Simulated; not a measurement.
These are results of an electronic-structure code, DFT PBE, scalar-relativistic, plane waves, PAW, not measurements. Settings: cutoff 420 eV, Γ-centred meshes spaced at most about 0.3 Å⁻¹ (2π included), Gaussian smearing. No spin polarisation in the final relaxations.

All energies are static (0 K, no zero-point motion).

Two forms of SiGeC₂ were relaxed alike.

1. Space group P3m1 (No. 156), trigonal, a = 3.174 Å, c = 10.401 Å. Si on its first site is surrounded by 4 C at 1.91–1.93 Å; around Si on its second site lie 4 C at 1.89–1.93 Å; Ge on its first site has 4 C at 1.96–2.00 Å; around Ge on its second site lie 4 C at 1.96–2.01 Å; C on its first site has 4 Ge at 1.96–2.00 Å; 3 more sites not described.

2. Space group R3m (No. 160), trigonal, a = 3.177 Å, c = 15.576 Å. Si is surrounded by 4 C at 1.89–1.93 Å; Ge has 4 C at 1.96–2.01 Å; C on its first site has 1 Si at 1.89 Å and 3 Ge at 1.96 Å; C on its second site has 3 Si at 1.93 Å and 1 Ge at 2.01 Å.

Task: Which form is favoured at zero pressure, and by what margin per atom?

Result: They are level within the accuracy (3 meV/atom apart, with cell 2 the lower in these runs). Cell 1 has space group P3m1 (No. 156), 11.3 Å³/atom and a gap of 2.04 eV on its mesh; cell 2 has Si and Ge ordered on zinc blende sites, space group R3m (No. 160), 11.3 Å³/atom and a gap of 1.45 eV. Even the lower one lies +0.14 eV/atom against the reference forms of the elements (uncorrected), so neither is stable at this level. Both come from invented guesses.

Kohn–Sham gaps at this level usually fall short of measured ones. Cells relaxed within their symmetry can be saddle points.

Time and hardware: of two of the runs behind this (PBE cell relaxation; inputs of 4 to 8 atoms), the shorter took 2.3 min of wall time and the longer 2.4 min, on one thread of Intel Xeon at 2.5 GHz (Skylake/Cascade Lake). Launch command: `dft run input.yaml --threads 1 --pin off --max-ram 2560MiB --backend cpu --events-out ev --progress --plain --runs-dir out`. The hosts were shared, so the times are rough. The program was a development build.
